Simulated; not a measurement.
The cell is Al4SbP3 as one 8-atom ordering (I-42m) on the zincblende lattice; cell and atoms were relaxed with r2SCAN. The symmetry is I-42m (No. 121, tetragonal); conventional cell a = 5.652 Å, c = 11.264 Å, 22.49 Å³ an atom. Around P lie 4 Al at 2.41 Å; around Al lie 3 P at 2.37–2.41 Å and 1 Sb at 2.61 Å; around P lie 4 Al at 2.37 Å; around Sb lie 4 Al at 2.61 Å.

4 runs of a PAW code on this cell differ in the functional (and in the settings that go with it). Levels are in eV from each run's valence top; v1 is the last filled band, c1 the first empty one.

Run A, mean stress -0.3 GPa (compression positive):
```tsv
point	v4	v3	v2	v1	c1	c2
Γ	-2.48	-0.05	0.00	0.00	2.50	3.39
X	-1.30	-0.83	-0.46	-0.29	3.45	3.94
P	-1.51	-1.49	-0.46	-0.46	4.24	4.24
N	-1.97	-1.69	-1.44	-0.67	4.57	4.95
M	-1.99	-1.95	-0.95	-0.95	2.39	2.95
S	-2.08	-1.71	-0.86	-0.75	3.35	4.25
```

Run B, mean stress -0.2 GPa (compression positive):
```tsv
point	v4	v3	v2	v1	c1	c2
Γ	-2.44	-0.05	0.00	0.00	1.84	2.72
X	-1.27	-0.82	-0.45	-0.28	2.79	3.27
P	-1.49	-1.47	-0.45	-0.45	3.56	3.56
N	-1.93	-1.66	-1.41	-0.66	3.88	4.26
M	-1.95	-1.93	-0.93	-0.93	1.74	2.29
S	-2.05	-1.68	-0.84	-0.73	2.69	3.57
```

Run C, mean stress +1.3 GPa (compression positive):
```tsv
point	v4	v3	v2	v1	c1	c2
Γ	-2.22	-0.05	0.00	0.00	1.21	2.02
X	-1.14	-0.76	-0.41	-0.27	2.03	2.48
P	-1.35	-1.34	-0.42	-0.42	2.77	2.77
N	-1.80	-1.55	-1.29	-0.63	3.11	3.45
M	-1.78	-1.78	-0.87	-0.87	1.12	1.66
S	-1.87	-1.55	-0.79	-0.68	2.01	2.82
```

Run D, mean stress 0.0 GPa (compression positive):
```tsv
point	v4	v3	v2	v1	c1	c2
Γ	-2.33	-0.05	0.00	0.00	1.53	2.36
X	-1.19	-0.79	-0.43	-0.28	2.48	2.96
P	-1.42	-1.41	-0.43	-0.43	3.20	3.20
N	-1.85	-1.59	-1.35	-0.64	3.48	3.84
M	-1.86	-1.84	-0.90	-0.90	1.42	1.97
S	-1.95	-1.61	-0.82	-0.70	2.34	3.18
```

Question: Match the runs to PBE, r2SCAN, HSE06, PBE0.

Answer: A is PBE0, B is HSE06, C is PBE, D is r2SCAN. In order of the gap: PBE 1.12, r2SCAN 1.42, HSE06 1.74, PBE0 2.39 eV.

These are computed values for a spin-unpolarised cell that may be hypothetical; none is a measurement.

No spin-orbit coupling is included; it can move band edges with weight on the heavy atoms by tenths of an eV.

The stress of a hybrid is loosely converged in these runs.

Wall-clock times with 8 atoms in the input: PBE band structure, 8.6 s; r2SCAN single point, 11 s; PBE relaxation, 21 s; r2SCAN relaxation, 32 s; PBE0 single point, 1.9 min; HSE06 single point, 2 min. They ran on 4 threads of Arm Neoverse V2. Launch command: `dft run input.yaml --threads 4 --pin off --max-ram 6451MiB --backend cpu --events-out ev --progress --plain --runs-dir out`. Each time covers all that its run computed. The hosts were shared with other jobs. The program was a development build.
